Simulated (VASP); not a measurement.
# Te2Mo in VASP: further runs

Runs on Te2Mo. Level: PBE+D3(BJ). Tasks: single point.

Everything below comes from runs of VASP 6.6.1. Logs are shortened: lines on timing, memory, paths and dates and some standing lists are left out, and cuts for length are marked.

### 1 The cell of the first run

The cell holds a slab with vacuum, 6 atoms: a = 3.504 Å, b = 3.504 Å, c = 24.767 Å, α = 90.00°, β = 90.00°, γ = 120.00°.

The cell was built by a generator and needn't be a form met in nature.

### 2 Single point, PBE+D3(BJ) (upper layer slid by (2/6, 4/6) of the cell)

INCAR

```
SYSTEM = Te2Mo
ALGO     = Fast           ! electronic algorithm
DIPOL    = 0.5 0.5 0.407
EDIFF    = 1E-6           ! SCF threshold, eV
ENCUT    = 520            ! plane-wave cutoff, eV
GGA      = PE             ! functional
IDIPOL   = 3            
ISIF     = 2              ! what is computed and relaxed
ISMEAR   = 0              ! smearing method
IVDW     = 12             ! dispersion correction
LASPH    = .True.         ! aspherical terms in the spheres
LCHARG   = .True.         ! write CHGCAR
LDIPOL   = .True.       
LELF     = .True.         ! ELF
LREAL    = .False.        ! projectors in reciprocal space
LVACPOTAV= .True.       
LVHAR    = .True.       
LWAVE    = .False.        ! write WAVECAR
NBANDS   = 35             ! bands
NELM     = 100            ! most SCF steps
PREC     = Accurate       ! precision mode
SIGMA    = 0.05           ! smearing width, eV
```

KPOINTS

```
k-points
0
Gamma
  9 9 1
  0 0 0
```

POSCAR

```
Te2Mo
1.0
    3.5043822732      0.0000000000      0.0000000000
   -1.7521911366      3.0348840732      0.0000000000
    0.0000000000      0.0000000000     24.7669746304
Mo Te
2 4
Direct
    0.0000000000      0.0000000000      0.2550470436
    0.3333333333      0.6666666667      0.5584142262
    0.3333333333      0.6666666667      0.3284005187
    0.3333333333      0.6666666667      0.1816935684
    0.6666666667      1.3333333333      0.6317677013
    0.6666666667      1.3333333333      0.4850607510
```

Potentials or basis: VASP PAW PBE potentials, release 64 (Mo_sv, Te).

Launch:

```sh
$ cat potpaw_PBE.64/Mo_sv/POTCAR potpaw_PBE.64/Te/POTCAR > POTCAR
$ mpirun -np 1 vasp_std > vasp.out
```

OUTCAR:

```text
SYSTEM = Te2Mo
   EDIFF = 1E-6
   ENCUT = 520
   GGA = PE
   ISIF = 2
   ISMEAR = 0
   IVDW = 12
   LASPH = .True.
   LREAL = .False.
   NELM = 100
   PREC = Accurate
 IVDW          = 12

 ion  position               nearest neighbor table
   1  0.000  0.000  0.255-   3 2.72   3 2.72   3 2.72   4 2.72   4 2.72   4 2.72
   2  0.333  0.667  0.558-   5 2.72   5 2.72   5 2.72   6 2.72   6 2.72   6 2.72
   3  0.333  0.667  0.328-   1 2.72   1 2.72   1 2.72   4 3.63
   4  0.333  0.667  0.182-   1 2.72   1 2.72   1 2.72   3 3.63
   5  0.667  0.333  0.632-   2 2.72   2 2.72   2 2.72   6 3.63
   6  0.667  0.333  0.485-   2 2.72   2 2.72   2 2.72   5 3.63

  LATTYP: Found a hexagonal cell.
 ALAT       =     3.5043822732
 C/A-ratio  =     7.0674294924

  Lattice vectors:

 A1 = (   3.5043822732,   0.0000000000,   0.0000000000)
 A2 = (  -1.7521911366,   3.0348840732,   0.0000000000)
 A3 = (   0.0000000000,   0.0000000000,  24.7669746304)

Analysis of symmetry for initial positions (statically):
=====================================================================
 Subroutine PRICEL returns:
 Original cell was already a primitive cell.

 Routine SETGRP: Setting up the symmetry group for a
 hexagonal supercell.

 Subroutine GETGRP returns: Found  6 space group operations
 (whereof  6 operations were pure point group operations)
 out of a pool of 24 trial point group operations.

The static configuration has the point symmetry C_3v.

Analysis of symmetry for dynamics (positions and initial velocities):
=====================================================================
 Subroutine PRICEL returns:
 Original cell was already a primitive cell.

 Routine SETGRP: Setting up the symmetry group for a
 hexagonal supercell.

 Subroutine GETGRP returns: Found  6 space group operations
 (whereof  6 operations were pure point group operations)
 out of a pool of 24 trial point group operations.

The dynamic configuration has the point symmetry C_3v.

 Subroutine INISYM returns: Found  6 space group operations
 (whereof  6 operations are pure point group operations),
 and found     1 'primitive' translations

----------------------------------------------------------------------------------------

                                     Primitive cell

  volume of cell :     263.4065

  direct lattice vectors                    reciprocal lattice vectors
     3.504382273  0.000000000  0.000000000     0.285356996  0.164750939  0.000000000
    -1.752191137  3.034884073  0.000000000     0.000000000  0.329501877  0.000000000
     0.000000000  0.000000000 24.766974630     0.000000000  0.000000000  0.040376349
[... 90 lines left out ...]
   NELECT =      52.0000    total number of electrons
   NUPDOWN=      -1.0000    fix difference up-down
   EMIN   =  10.00;   EMAX   =-10.00  energy-range for DOS
   EFERMI =   0.00;   METHOD = LEGACY
   ISMEAR =     0;   SIGMA  =   0.05  broadening in eV -4-tet -1-fermi 0-gaus
   EFERMI_NEDOS =   21; number of points for ismear=-14 and -15
   IALGO  =     68    algorithm
   IMIX   =      4    mixing-type and parameters
     AMIX     =   0.40;   BMIX     =  1.00
     AMIX_MAG =   1.60;   BMIX_MAG =  1.00
  volume/ion in A,a.u.               =      43.90       296.26
  Fermi-wavevector in a.u.,A,eV,Ry     =   0.953236  1.801355 12.363054  0.908659
  Thomas-Fermi vector in A             =   2.081872
   LORBIT       =      0    0 simple, 1 ext, 2 COOP (PROOUT), +10 PAW based schemes
   GGA     = PE    functional components
   LHFCALC =     F    Hartree Fock is set to
   AEXX    =    0.0000 exact exchange contribution
   IVDW    =    12    specifies the selected vdW correction
   LEPSILON=     F    determine dielectric tensor
   LRPA    =     F    only Hartree local field effects (RPA)
 non-spin polarized calculation
 RMM-DIIS sequential band-by-band and
 Gauss-broadening in eV      SIGMA  =   0.05
  energy-cutoff  :      520.00
  volume of cell :      263.41
 maximum number of plane-waves:      7173
 NGX is ok and might be reduce to    28
   NGX = 13   NGY = 13   NGZ = 93

 number of electron      52.0000000 magnetization

 dipolmoment           0.000000      0.000000     -0.001541 electrons x Angstroem

 Free energy of the ion-electron system (eV)
  ---------------------------------------------------
  ext. energy  EPLUGINS =         0.00000000
  ---------------------------------------------------
  free energy    TOTEN  =       -36.02212644 eV

  energy without entropy =      -36.02212644  energy(sigma->0) =      -36.02212644

 E-fermi :   2.7153     XC(G=0):  -6.4490

 val. band max:        2.4762735527   @ k =   0.3333   0.3333   0.0000
 cond. band min:       3.6283493378   @ k =   0.2222   0.2222   0.0000
 fundamental gap:      1.1520757852
 Fermi energy:         2.7153291142

 k-point     1 :       0.0000    0.0000    0.0000
  band No.  band energies     occupation
      1     -58.2016      2.00000
      2     -58.1779      2.00000
      3     -32.3785      2.00000
      4     -32.3540      2.00000
      5     -32.2343      2.00000
      6     -32.2343      2.00000
[... 445 lines left out ...]
     34       6.5690      0.00000
     35       7.2815      0.00000

------------------------ aborting loop because EDIFF is reached ----------------------------------------

 Edisp (eV)   -2.71057

 E8    (eV) :    -1.2831

  FORCE on cell =-STRESS in cart. coord.  units (eV):
  Direction    XX          YY          ZZ          XY          YZ          ZX
  --------------------------------------------------------------------------------------
  -------------------------------------------------------------------------------------
  Total      -0.23162    -0.23162    -0.72176     0.00000     0.00000     0.00000
  in kB      -1.40881    -1.40881    -4.39013     0.00000     0.00000     0.00000
  external pressure =       -2.40 kB  Pullay stress =        0.00 kB

 VOLUME and BASIS-vectors are now :
 -----------------------------------------------------------------------------
  energy-cutoff  :      520.00
  volume of cell :      263.41
      direct lattice vectors                 reciprocal lattice vectors
     3.504382273  0.000000000  0.000000000     0.285356996  0.164750939  0.000000000
    -1.752191137  3.034884073  0.000000000     0.000000000  0.329501877  0.000000000
     0.000000000  0.000000000 24.766974630     0.000000000  0.000000000  0.040376349

 POSITION                                       TOTAL-FORCE (eV/Angst)
 -----------------------------------------------------------------------------------
      0.00000      0.00000      6.31674        -0.000000      0.000000      0.030660
     -0.00000      2.02326     13.83023         0.000000     -0.000000     -0.014951
     -0.00000      2.02326      8.13349        -0.000000      0.000000      0.128404
     -0.00000      2.02326      4.50000         0.000000      0.000000     -0.005816
      1.75219      1.01163     15.64697         0.000000      0.000000     -0.001475
      1.75219      1.01163     12.01349        -0.000000      0.000000     -0.136821
 -----------------------------------------------------------------------------------
    total drift:                                0.000001     -0.000000      0.000430

  FREE ENERGIE OF THE ION-ELECTRON SYSTEM (eV)
  ---------------------------------------------------
  free  energy   TOTEN  =       -38.7326992790 eV

  energy  without entropy=      -38.7326992790  energy(sigma->0) =      -38.73269928

 vacuum level on the upper side and lower side of the slab         7.290         7.317
```

OSZICAR:

```text
N       E                     dE             d eps       ncg     rms          rms(c)
DAV:   1     0.376018653134E+03    0.37602E+03   -0.25948E+04  1016   0.123E+03
DAV:   2    -0.132386411861E+02   -0.38926E+03   -0.37766E+03  1078   0.281E+02
DAV:   3    -0.365390360221E+02   -0.23300E+02   -0.22930E+02  1061   0.606E+01
[... 14 lines left out ...]
RMM:  18    -0.360220628778E+02   -0.51501E-04   -0.38488E-06   809   0.633E-03    0.281E-03
RMM:  19    -0.360221089530E+02   -0.46075E-04   -0.22953E-06   759   0.431E-03    0.262E-03
RMM:  20    -0.360221193078E+02   -0.10355E-04   -0.64240E-07   574   0.216E-03    0.137E-03
RMM:  21    -0.360221261080E+02   -0.68002E-05   -0.45585E-07   540   0.171E-03    0.101E-03
RMM:  22    -0.360221264404E+02   -0.33237E-06   -0.52283E-08   353   0.108E-03
   1 F= -.38732699E+02 E0= -.38732699E+02  d E =-.826181E-13
```

stdout:

```text
POSCAR found type information on POSCAR MoTe
 POSCAR found :  2 types and       6 ions
 scaLAPACK will be used
 LDA part: xc-table for (Slater+PW92), standard interpolation
 POSCAR, INCAR and KPOINTS ok, starting setup
 FFT: planning ... GRIDC
 FFT: planning ... GRID_SOFT
 FFT: planning ... GRID
 WAVECAR not read
 entering main loop
 -----------------------------------------------------------------------------
|                                                                             |
|           W    W    AA    RRRRR   N    N  II  N    N   GGGG   !!!           |
|           W    W   A  A   R    R  NN   N  II  NN   N  G    G  !!!           |
|           W    W  A    A  R    R  N N  N  II  N N  N  G       !!!           |
|           W WW W  AAAAAA  RRRRR   N  N N  II  N  N N  G  GGG   !            |
|           WW  WW  A    A  R   R   N   NN  II  N   NN  G    G                |
|           W    W  A    A  R    R  N    N  II  N    N   GGGG   !!!           |
|                                                                             |
|     Did not find any points to average over, which means that no vacuum     |
|     field-free region was found. Please increase the size of  your cell     |
|     in the dimension of the dipole correction to obtain accurate            |
|     workfunction values.                                                    |
|                                                                             |
 -----------------------------------------------------------------------------
```

Wall time 2.2 min (1 thread of AMD EPYC 9R45 (Zen 5), shared host); peak memory 0.4 GiB.

What came out:

```yaml
Free_energy: -38.7327 eV
Largest_force: 0.137 eV/Å
Band_gap_on_the_k_mesh: 1.15 eV, indirect (least direct gap 1.16 eV)
Dispersion_energy_per_atom: -0.452 eV
Ionisation_potential_of_the_upper_face: 4.81 eV
```

Forces in eV/Å, atoms in the order of the input:
```
Mo   0.000  0.000  0.031
Mo   0.000  0.000 -0.015
Te   0.000  0.000  0.128
Te   0.000  0.000 -0.006
Te   0.000  0.000 -0.001
Te   0.000  0.000 -0.137
```

Levels at points of the mesh, in eV from the valence-band top:
```csv
k point,band 22,band 23,band 24,band 25,band 26,band 27,band 28,band 29,band 30,band 31
"(0.00, 0.00, 0.00)",-0.85,-0.82,-0.82,-0.71,-0.27,3.16,3.16,3.21,3.21,3.44
```

Caveat: spin-orbit coupling is left out, which moves the levels of the heavy elements.

### 3 Single point, PBE+D3(BJ) (upper layer slid by (0/6, 1/6) of the cell)

INCAR

```
PREC = Accurate ; ENCUT = 520
EDIFF = 1E-6 ; ISMEAR = 0
SIGMA = 0.05 ; LREAL = False
LASPH = True ; NELM = 100
ALGO = Fast ; ISIF = 2
LWAVE = False ; LCHARG = False
LDIPOL = True ; IDIPOL = 3
DIPOL = 0.5 0.5 0.407 ; GGA = PE
IVDW = 12 ; NBANDS = 35
```

KPOINTS

```
regular mesh
0
Gamma
  9 9 1
```

POSCAR

```
Te2Mo
1.0
    3.5043822732      0.0000000000      0.0000000000
   -1.7521911366      3.0348840732      0.0000000000
    0.0000000000      0.0000000000     24.7669746304
Mo Te
2 4
Direct
    0.0000000000      0.0000000000      0.2550470436
    0.0000000000      0.1666666667      0.5584142262
    0.3333333333      0.6666666667      0.3284005187
    0.3333333333      0.6666666667      0.1816935684
    0.3333333333      0.8333333333      0.6317677013
    0.3333333333      0.8333333333      0.4850607510
```

Potentials or basis: VASP PAW PBE potentials, release 64 (Mo_sv, Te).

Launch:

```sh
$ cat potpaw_PBE.64/Mo_sv/POTCAR potpaw_PBE.64/Te/POTCAR > POTCAR
$ mpirun -np 1 vasp_std > vasp.out
```

It took 4.1 min on 1 thread of AMD EPYC 9R45 (Zen 5), shared host; peak memory 0.45 GiB.

The run converged. Its results:

```
Free energy                : -38.6739 eV
Largest force              : 0.043 eV/Å
Band gap on the k mesh     : 1.13 eV, indirect (least direct gap 1.15 eV)
Dispersion energy per atom : -0.451 eV
```

Forces in eV/Å, atoms in the order of the input:
```
Mo   0.007 -0.012 -0.007
Mo  -0.007  0.012  0.007
Te   0.022 -0.037 -0.001
Te  -0.001  0.001 -0.003
Te   0.000 -0.001  0.003
Te  -0.021  0.037  0.001
```

Levels at points of the mesh, in eV from the valence-band top:
| k point | band 22 | band 23 | band 24 | band 25 | band 26 | band 27 | band 28 | band 29 | band 30 | band 31 |
| --- | --- | --- | --- | --- | --- | --- | --- | --- | --- | --- |
| (0.00, 0.00, 0.00) | -0.85 | -0.85 | -0.84 | -0.73 | -0.26 | 3.14 | 3.15 | 3.19 | 3.20 | 3.42 |

Caveat: spin-orbit coupling is left out, which moves the levels of the heavy elements.
